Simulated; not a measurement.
Theory: DFT PBE, scalar-relativistic, plane waves, PAW. Settings: cutoff 420 eV, Γ-centred meshes spaced at most about 0.3 Å⁻¹, and about 0.25 Å⁻¹ or finer for metals (2π included), Gaussian smearing. No spin polarisation.

Temperature and zero-point effects are left out.

Compare these two cells of LaBe2, each relaxed at this level.

A.

```xyz
6
Lattice="-2.0601 2.0601 6.8393 2.0601 -2.0601 6.8393 2.0601 2.0601 -6.8393" Properties=species:S:1:pos:R:3 pbc="T T T"
La    0.0000    2.0601    3.4196
La    0.0000    0.0000    0.0000
Be    2.0601    0.0000    2.2500
Be    0.0000    0.0000    8.0089
Be    2.0601    0.0000    4.5893
Be    0.0000    0.0000    5.6696
```

B.

```xyz
6
Lattice="4.1320 0.0000 0.0000 -2.0660 3.5784 0.0000 0.0000 0.0000 8.2458" Properties=species:S:1:pos:R:3 pbc="T T T"
La    0.0000    0.0000    6.0015
La    0.0000    2.3856    1.0282
Be    1.0355    1.7878    3.7400
Be    2.0660    0.0029    3.7400
Be    3.0965    1.7878    3.7400
Be    0.0000    0.0000    3.0528
```

Question: Which is lower in energy, and by how much?

Answer: B is lower, by 163 meV/atom. A has the ThSi2 type, space group I4_1/amd (No. 141), 19.4 Å³/atom and no gap on its mesh; B has space group P3m1 (No. 156), 20.3 Å³/atom and no gap. Counting all near atoms (those within 1.25 times the shortest distance at each site; a slash parts the counts of unlike sites), A has La 12, Be 3 and B has La 6/7, Be 6. The lower one is the more open, so pressure narrows the difference. Even the lower one lies +0.07 eV/atom against the reference forms of the elements (uncorrected), so neither is stable at this level. In A, La has 12 Be at 3.05–3.14 Å and 8 La at 3.99–4.12 Å; around Be lie 3 Be at 2.33–2.34 Å and 6 La at 3.05–3.14 Å. In B, around La on its first site lie 7 Be at 2.95–3.06 Å and 9 La at 4.05–4.13 Å; around La on its second site lie 6 Be at 2.96–3.13 Å and 9 La at 4.05–4.13 Å; Be on a site of symmetry m has 6 Be at 2.06–2.18 Å and 3 La at 2.96–3.06 Å; 1 more site not described. Both come from invented guesses.

Cells relaxed within their symmetry can be saddle points.
